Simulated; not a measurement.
Level of theory: DFT PBE, scalar-relativistic, plane waves, PAW. Settings: cutoff 420 eV, Γ-centred meshes spaced at most about 0.3 Å⁻¹, and about 0.25 Å⁻¹ or finer for metals (2π included), Gaussian smearing. No spin polarisation.

These are static total energies at zero pressure.

Question: Which of these relaxed structures of AlAs3 is the lowest in energy?
A. Space group R-3c (No. 167), trigonal, a = 5.251 Å, c = 21.950 Å. Al is surrounded by 6 As at 2.65 Å; around As lie 2 As at 2.51 Å and 2 Al at 2.65 Å.
B. Space group Aem2 (No. 39), orthorhombic, a = 5.690 Å, b = 7.558 Å, c = 7.638 Å. Al has 5 As at 2.60–2.75 Å and 1 As at 3.10 Å; around As on a site of symmetry 1 lie 2 As at 2.47–2.51 Å, 2 Al at 2.67–2.75 Å, 1 As at 2.89 Å and 1 As at 3.23 Å; As on a site of symmetry m has 2 As at 2.51 Å, 1 Al at 2.60 Å, 2 As at 2.89 Å and 1 Al at 3.10 Å.

Answer: B. The other, A, lies 249 meV/atom higher. Counting As atoms around Al (those within 1.25 times the shortest such distance or 1.15 times the sum of covalent radii, 1.27 where that leaves under three; a plus sign parts nearer from farther groups): B has Al 5+1; A has Al 6. B holds As–As chains (shortest 2.47 Å); A holds As–As units of three or more atoms (shortest 2.51 Å). Origin: A, invented; B, invented, then shaken at random and relaxed again.

Cells relaxed within their symmetry can be saddle points. Some types were kept out of the candidates beforehand, so the set may lack a known form.
